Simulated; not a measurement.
# HgI: the cost of one run

Method: DFT, at the level named in each step.

### Step 1. Starting point

The structure is tetragonal, space group I4/mmm (No. 139). The conventional cell has a = 4.920 Å, b = 4.920 Å, c = 11.610 Å, α = 90.00°, β = 90.00°, γ = 90.00°. Hg (site symmetry 4mm) is surrounded by 1 I at 2.68 Å and 1 Hg at 2.69 Å. I (site symmetry 4mm) is surrounded by 1 Hg at 2.68 Å.

Structure file:

```
Hg I
1.0
    -2.46000    2.46000    5.80500
     2.46000   -2.46000    5.80500
     2.46000    2.46000   -5.80500
Hg I
2 2
Direct
  0.11600 0.11600 0.00000
  0.88400 0.88400 0.00000
  0.34700 0.34700 0.00000
  0.65300 0.65300 0.00000
```

The geometry is a database entry used as it stands. It may stem from high pressure or temperature, or be incomplete, so it serves as a test cell.

Atoms are numbered in the order of the input: Hg1, Hg2, I3, I4.

### Step 2. No relativity, LAPW

Contents of input.yaml:

```yaml
crystal:
  lattice:
    - [-2.46, 2.46, 5.805]
    - [2.46, -2.46, 5.805]
    - [2.46, 2.46, -5.805]
  atoms:
    - { symbol: Hg, position: [0.116, 0.116, 0.0] }
    - { symbol: Hg, position: [0.884, 0.884, 0.0] }
    - { symbol: I, position: [0.347, 0.347, 0.0] }
    - { symbol: I, position: [0.653, 0.653, 0.0] }
kpoints:
  mp_grid: { grid: [8, 8, 8] }
  band_path:
    path:
      - [0.0, 0.0, 0.0]
      - [0.0, 0.0, 0.5]
      - [0.25, 0.25, 0.25]
      - [0.0, 0.5, 0.0]
      - [0.0, 0.0, 0.0]
      - [0.5, 0.5, -0.5]
      - [0.2948958062, 0.7051041938, -0.2948958062]
      - [-0.2948958062, 0.2948958062, 0.2948958062]
      - [0.0, 0.0, 0.0]
    npoints: 5
scf:
  occupations: { method: fermi_dirac, width: 0.02 }
hamiltonian:
  xc: pbe
  pseudopotentials:
    kind: all_electron
    lapw: { basis_error: 0.0005 }
    relativity: none
output:
  forces: true
  stress: true
  eigenvalues: true
```

The run is started by

```console
> dft run input.yaml --threads 1 --pin off --max-ram 4096MiB --backend cpu --events-out ev --progress --plain --runs-dir out
```

Q: Estimate wall time and peak memory on 1 thread of Intel Xeon at 2.70GHz, shared host.

About 3.4 min, with a peak of 1.2 GiB.
